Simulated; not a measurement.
Sr2SeO as one 4-atom ordering (P4/mmm) on the rocksalt lattice, relaxed with r2SCAN: 9 runs in a PAW code, each a construction of maximally localised Wannier functions. The symmetry is P4/mmm (No. 123, tetragonal); a = 4.132 Å, c = 5.851 Å in the conventional setting, 24.97 Å³ an atom. O has 6 Sr at 2.92–2.93 Å; Sr has 4 Se at 2.92 Å and 2 O at 2.93 Å; Se has 6 Sr at 2.92–2.93 Å; Sr has 4 O at 2.92 Å and 2 Se at 2.93 Å. Note: simulated data, non-magnetic, for a generated structure that need not be the stable one.

```yaml
crystal:
  lattice:
    - [4.13159, 0.00000, 0.00000]
    - [0.00000, 4.13159, 0.00000]
    - [0.00000, 0.00000, 5.85074]
  atoms:
    - { symbol: O, position: [0.00000, 0.00000, 0.00000] }
    - { symbol: Sr, position: [0.00000, 0.00000, 0.50000] }
    - { symbol: Se, position: [0.50000, 0.50000, 0.50000] }
    - { symbol: Sr, position: [0.50000, 0.50000, 0.00000] }
```

Windows count from the top of the filled bands; a dash means that no such window was set (without an outer window there is no disentanglement). Rows marked drawn have settings drawn at random (some not listed).

```csv
functional,SCF mesh,trial orbitals,functions,mesh,window (eV),frozen (eV),settings,Ω total (Å²),Ω invariant (Å²),largest spread (Å²),least projectability,"interpolation miss of the model's filled bands (eV, to the nearest computed level)"
PBE,6×6×4,"O s, O p, Se s, Se p",8,4×4×4,–,–,chosen,13.45,11.80,2.01,0.84,0.070
PBE,6×6×4,"O s, O p, Se s, Se p",8,4×4×2,–,–,chosen,12.80,11.22,1.90,0.84,0.089
PBE,6×6×4,"O s, O p, Se s, Se p",8,6×6×4,–,–,chosen,13.91,12.23,2.07,0.84,0.016
PBE,6×6×4,"O p, Se p",6,4×4×4,–,–,chosen,11.52,11.47,2.46,0.88,0.070
r2SCAN,6×6×4,"O s, O p, Se s, Se p",8,4×4×4,–,–,chosen,13.84,12.21,1.95,0.76,0.060
r2SCAN,6×6×4,"O p, Se p",6,4×4×4,–,–,chosen,11.08,11.04,2.38,0.89,0.059
HSE06,4×4×4,"O s, O p, Se s, Se p",8,4×4×4,–,–,chosen,14.54,12.88,1.97,0.70,–
```

Task: Estimate from these rows what the further settings give.
```csv
functional,SCF mesh,trial orbitals,functions,mesh,window (eV),frozen (eV),settings
PBE,6×6×4,"O p, Se p",6,7×7×7,–,–,drawn
PBE,6×6×4,"O s, O p, Se s, Se p (plain search)",8,4×4×4,–,–,drawn
```

Result:
```
functional  SCF mesh                       trial orbitals  functions   mesh  window (eV)  frozen (eV)  settings  Ω total (Å²)  Ω invariant (Å²)  largest spread (Å²)  least projectability  interpolation miss of the model's filled bands (eV, to the nearest computed level)
       PBE     6×6×4                            O p, Se p          6  7×7×7            –            –     drawn         12.20             12.15                 2.59                  0.88                                                                               0.012
       PBE     6×6×4  O s, O p, Se s, Se p (plain search)          8  4×4×4            –            –     drawn         14.93             11.80                 2.45                  0.84                                                                               0.076
```

For O s, O p, Se s, Se p with PBE the spread goes 12.80 Å² (4×4×2), 13.45 Å² (4×4×4), 13.91 Å² (6×6×4): finite differences on a coarse mesh understate it.

Spin-orbit coupling is left out.

Cost: 9 timed runs behind this (inputs of 4 atoms) took 6.1 s to 3.2 min of wall time each (median 8.3 s), on 4 threads of Arm Neoverse N1. Launch command: `dft run input.yaml --threads 4 --pin off --max-ram 3686MiB --backend cpu --events-out ev --progress --plain --runs-dir out`. The hosts were shared with other jobs. The program was a development build.
